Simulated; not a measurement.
# Structure optimisation: palladium, dhcp

Level of theory: DFT, PBE, plane waves (420 eV) with PAW, scalar-relativistic.

k-point mesh 13×13×4, Fermi-Dirac smearing 0.05 eV, starting moments 0.50 ×2, -0.50 ×2 μB. Cell and atoms relax.

Starting structure:

```yaml
crystal:
  lattice:
    - [2.7505001182, 0.0, 0.0]
    - [-1.3752500591, 2.3820029755, 0.0]
    - [0.0, 0.0, 8.9831333861]
  atoms:
    - { symbol: Pd, position: [0.0, 0.0, 0.0], spin: 0.5 }
    - { symbol: Pd, position: [0.0, 0.0, 0.5], spin: 0.5 }
    - { symbol: Pd, position: [0.3333333333, 0.6666666667, 0.25], spin: -0.5 }
    - { symbol: Pd, position: [0.6666666667, 0.3333333333, 0.75], spin: -0.5 }
hamiltonian:
  xc: pbe
  pseudopotentials:
    kind: paw
    paw:
      Pd: "pseudopotentials/Pd.paw"
basis:
  ecutwfc: 420
  fft_grid_basis: typed
kpoints:
  mp_grid: { grid: [13, 13, 4], shift: [0, 0, 0] }
magnetization:
  spin_polarized: true
scf:
  occupations: { method: fermi_dirac, width: 0.05 }
relax:
  max_steps: 60
  f_tol: 0.01
  cell: {}
output:
  write_density: true
  write_potential: true
  elf: true
  volumetric_format: npy
```

Problem. What cell does the relaxation end in?

Solution. P6_3/mmc with a = 2.779 Å, c = 9.190 Å (c/a = 3.307); 15.36 Å³ per atom against 14.71 at the start (4.4 %).

Problem. How much energy does the relaxation gain?

Solution. 16.2 meV per atom.

Path of the relaxation (the plane waves are chosen anew near the end, which can shift the energy a little):

| step | E − E(final) (meV/atom) | V (Å³/atom) | P (GPa) | max force (eV/Å) |
| --- | --- | --- | --- | --- |
| 0 | 16.23 | 14.714 | 8.08 | 0.000 |
| 1 | 8.53 | 15.871 | -4.92 | 0.000 |
| 2 | 0.37 | 15.415 | -0.55 | 0.000 |
| 3 | 0.23 | 15.361 | 0.04 | 0.000 |
| 4 | 0.22 | 15.361 | 0.03 | 0.000 |
| 5 | 0.21 | 15.365 | 0.00 | 0.000 |
| 6 | 0.00 | 15.365 | -0.03 | 0.000 |

Problem. Which magnetic state does it end in?

Solution. non-magnetic.

The PBE relaxation behind this (4 atoms in its input) needed 4.1 min (wall time) on one thread of Intel Xeon Platinum 8259CL (Skylake/Cascade Lake). Command: `dft run input.yaml --threads 1 --pin off --max-ram 3584MiB --backend cpu --events-out ev --progress --plain --runs-dir out`. The host was shared, so the time is rough. The program was a development build.
